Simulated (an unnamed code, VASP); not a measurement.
## SnS in VASP and in the unnamed code

```xyz
2
Lattice="0.0000 2.8400 2.8400 2.8400 0.0000 2.8400 2.8400 2.8400 0.0000" Properties=species:S:1:pos:R:3 pbc="T T T"
Sn    0.0000    0.0000    0.0000
S     2.8400    2.8400    2.8400
```

Alike in both runs: task single point; functional LDA; k mesh 8 × 8 × 8; occupations gaussian, width 0.02 eV; no spin polarisation.

```csv
,VASP,unnamed code
version,VASP 6.6.1,unnamed code
potentials or method,"VASP PAW LDA potentials, release 64 (Sn_d, S)","scalar-relativistic, plane waves, PAW"
plane-wave cutoff (eV),520,420
valence electrons in the cell,20,20
```

The unnamed code gave:

* gap on the k mesh at the Fermi level (eV): 0.73
* least direct gap on the mesh (eV): 0.84
* pressure (GPa): 0.3

Problem. Estimate VASP's values.

Solution. gap on the k mesh at the Fermi level (eV): 0.73; least direct gap on the mesh (eV): 0.83; pressure (GPa): 0.4.

Caveats: spin-orbit coupling is left out, which moves the levels of the heavy elements. A k mesh can miss the band edges.
